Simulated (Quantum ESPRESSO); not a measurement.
Crystal: TePd.

```
Pd Te
1.0
     3.63109    0.00000    0.00000
     0.00000    3.63109    0.00000
     0.00000    0.00000    3.63109
Pd Te
1 1
Cartesian
  0.0000 0.0000 0.0000
  1.8155 1.8155 1.8155
```

Measurements of this composition are mostly on another form, of space group No. 194.

Base run:

- Program: Quantum ESPRESSO 7.5
- Functional: PBE
- Potentials or basis: SSSP 1.3 efficiency PBE
- Cutoff: 816 eV
- Density cutoff: 5987 eV
- k mesh: 7 × 7 × 7
- Occupations: fermi-dirac, width 0.05 eV
- Spin: no spin polarisation
- Hubbard terms: Pd d U = 8 eV

Its results: band gap on the k mesh none (metal or under the smearing width); pressure -8.4 GPa.

The run is repeated on the same cell with these changes: hubbard terms from Pd d U = 8 eV to Pd d U = 5 eV. What comes out?

Band gap on the k mesh none (metal or under the smearing width); pressure -9.4 GPa.

Caveats: U without spin polarisation on a metal has little footing; the U is typed as a test and isn't derived for this compound.

Of two timed runs behind this (PBE+U single point; inputs of 2 atoms), the shorter took 20 s of wall time and the longer 23 s, on one thread of Arm Neoverse V2. Launch command: `OMP_NUM_THREADS=1 pw.x -in pw.in > pw.out`. The hosts were shared, so the times are rough.
